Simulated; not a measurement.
Level of theory: DFT PBE, scalar-relativistic, plane waves, PAW. Settings: cutoff 420 eV, Γ-centred meshes spaced at most about 0.3 Å⁻¹, and about 0.25 Å⁻¹ or finer for metals (2π included), Gaussian smearing. No spin polarisation.

All energies are static (0 K, no zero-point motion).

**Question.** Order these relaxed structures of TaH by energy, lowest first, with the energy over the lowest of them.
1. Space group P4/mbm (No. 127), tetragonal, a = 5.628 Å, c = 2.849 Å. Around Ta lie 2 H at 1.98 Å, 4 H at 2.39 Å and 6 Ta at 2.85 Å; H is surrounded by 1 H at 1.86 Å and 2 Ta at 1.98 Å.
2. Space group P6/mmm (No. 191), hexagonal, a = 2.879 Å, c = 3.655 Å. Ta has 2 H at 1.83 Å and 6 Ta at 2.88 Å; H has 2 Ta at 1.83 Å.
3. Space group P4/mmm (No. 123), tetragonal, a = 2.859 Å, c = 2.818 Å. Around Ta lie 4 H at 2.02 Å and 6 Ta at 2.82–2.86 Å; H is surrounded by 4 Ta at 2.02 Å.
4. Space group Pm-3m (No. 221), cubic, a = 2.780 Å. Around Ta lie 8 H at 2.41 Å and 6 Ta at 2.78 Å; H has 8 Ta at 2.41 Å and 6 H at 2.78 Å.

**Answer.** 3 (0 meV/atom), 1 (181 meV/atom), 4 (325 meV/atom), 2 (411 meV/atom). Forms: cell 3 P4/mmm; cell 1 P4/mbm; cell 4 caesium chloride type, Pm-3m; cell 2 P6/mmm. Counting H atoms around Ta (those within 1.25 times the shortest such distance or 1.15 times the sum of covalent radii, 1.27 where that leaves under three; a plus sign parts nearer from farther groups): cell 3 has Ta 4; cell 1 has Ta 2+4; cell 4 has Ta 8; cell 2 has Ta 2. All come from invented guesses. The lowest form computed isn't among them: it has space group Cccm (No. 66), 10.3 Å³/atom and lies 0.46 eV/atom below the best shown. Even the lowest of the cells shown lies +0.30 eV/atom against the elements.

These runs have no spin–orbit coupling, which can matter for Ta. With hydrogen, zero-point motion can shift such differences by 10 meV/atom or more. Cells relaxed within their symmetry can be saddle points. Some candidate types were left out of the draw beforehand, so a known form may be missing.
